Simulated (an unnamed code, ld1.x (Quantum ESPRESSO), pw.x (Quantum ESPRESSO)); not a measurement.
**From atom to crystal: TM potential for boron (B)**

* Element: boron
* Generator: ld1.x (Quantum ESPRESSO) 7.5
* Type: norm-conserving Troullier–Martins (Kleinman–Bylander form)
* Functional: LDA (PW92)
* Relativity: scalar-relativistic
* Frozen core: [He]
* Valence charge: 3
* Reference configuration: 2s2 2p1
* Partial waves: 2s (bound): rc 1.55 bohr; 2p (bound): rc 4.05 bohr; 3d channel at 0.4 Ry: rc 3.50 bohr
* Local potential: all-electron potential smoothed inside 1.45 bohr (lloc = -1)
* Core correction: none

Crystal test: diamond B in pw.x 7.5, no spin, 11³ k-points, Fermi–Dirac smearing 0.01 Ry, cutoffs 60/240 Ry. The reference is all-electron LAPW (unnamed code) with the same functional, mesh and smearing; V0 and B0 come from Birch–Murnaghan fits to the pressures at five volumes. Errors are pseudo minus all-electron; Δ is the rms difference of the E(V) curves that follow from these fits, minima aligned, over ±6 % about the mean V0. Mesh and smearing are coarse, so the numbers serve the comparison and aren't converged zero-temperature values; the lattice is a test structure that the element need not adopt.

All-electron: a0 = 4.003 Å (V0 = 8.02 Å³/atom), B0 = 189.6 GPa.

How far does the potential miss the all-electron equation of state?

mean pressure error (GPa): -80.65. The pressure does not cross zero within the volumes sampled, so no fit is given. The largest radius (4.05 bohr) exceeds half the bond length (1.64 bohr), so the spheres overlap, which is one possible source of error among others. This is a poor potential for the solid. Atomic configuration tests: 1 of 9 tests not solved or not reliable.

```csv
V (Å³/atom),P all-electron (GPa),P pseudo (GPa)
7.621,10.51,-75.61
7.821,4.90,-78.52
8.022,-0.11,-80.79
8.223,-4.58,-82.50
8.423,-8.58,-83.72
```

At the middle volume, how do free energy and pressure move when the wave cutoff is lowered (ecutrho kept at four times it)?

```
cutoff (Ry)  shift of F (meV/atom)  shift of P (GPa)
         27                  +18.8             -0.02
         36                  +15.5             -0.12
         48                   +4.8             -0.33
```

Input at the middle volume:

```
&control
  calculation='scf', prefix='x', pseudo_dir='./', outdir='./tmp', tstress=.true., disk_io='none'
/
&system
  ibrav=0, nat=2, ntyp=1, ecutwfc=60, ecutrho=240, nbnd=10,
  occupations='smearing', smearing='fd', degauss=0.01
/
&electrons
  conv_thr=1e-09, mixing_beta=0.4, electron_maxstep=70
/
ATOMIC_SPECIES
B 1.0 B.UPF
CELL_PARAMETERS angstrom
  0.00000000 2.00183166 2.00183166
  2.00183166 0.00000000 2.00183166
  2.00183166 2.00183166 0.00000000
ATOMIC_POSITIONS crystal
B 0.0000 0.0000 0.0000
B 0.2500 0.2500 0.2500
K_POINTS automatic
11 11 11 0 0 0
```

```bash
pw.x < B.scf.in > B.scf.out
```

Lines of the output:

```
Message from routine setup:
     using ibrav=0 with symmetry is DISCOURAGED, use correct ibrav instead
     lattice parameter (alat)  =       5.3498  a.u.
     unit-cell volume          =     108.2703 (a.u.)^3
     number of electrons       =         6.00
     number of Kohn-Sham states=           10
     kinetic-energy cutoff     =      60.0000  Ry
     charge density cutoff     =     240.0000  Ry
     scf convergence threshold =      1.0E-09
     Exchange-correlation= PW
     number of k points=    56  Fermi-Dirac smearing, width (Ry)=  0.0100
     iteration #  1     ecut=    60.00 Ry     beta= 0.40
     total energy              =     -11.41443133 Ry
     estimated scf accuracy    <       0.04768653 Ry
     iteration #  2     ecut=    60.00 Ry     beta= 0.40
     total energy              =     -11.41218075 Ry
     estimated scf accuracy    <       0.01469234 Ry
     iteration #  3     ecut=    60.00 Ry     beta= 0.40
     total energy              =     -11.41278551 Ry
     estimated scf accuracy    <       0.00013004 Ry
     iteration #  4     ecut=    60.00 Ry     beta= 0.40
     total energy              =     -11.41279457 Ry
     estimated scf accuracy    <       0.00000005 Ry
     iteration #  5     ecut=    60.00 Ry     beta= 0.40
     total energy              =     -11.41279477 Ry
     estimated scf accuracy    <       0.00000002 Ry
     iteration #  6     ecut=    60.00 Ry     beta= 0.40
     total energy              =     -11.41279477 Ry
     estimated scf accuracy    <       0.00000002 Ry
     iteration #  7     ecut=    60.00 Ry     beta= 0.40
     the Fermi energy is     5.1200 ev
!    total energy              =     -11.41279477 Ry
     estimated scf accuracy    <          1.8E-11 Ry
     smearing contrib. (-TS)   =      -0.00475901 Ry
     The total energy is F=E-TS. E is the sum of the following terms:
     one-electron contribution =       5.11502203 Ry
     hartree contribution      =       0.50560924 Ry
     xc contribution           =      -4.21283570 Ry
     ewald contribution        =     -12.81583132 Ry
     convergence has been achieved in   7 iterations
          total   stress  (Ry/bohr**3)                   (kbar)     P=     -807.88
     Message from routine punch:
     Nothing written, as per user request (disk_io='none')
```

The run at the middle volume (56 k-points, 7 iterations) took about 4.3 s on one core of a shared host (Neoverse-V2, 192 threads, 742 GiB, load 27).
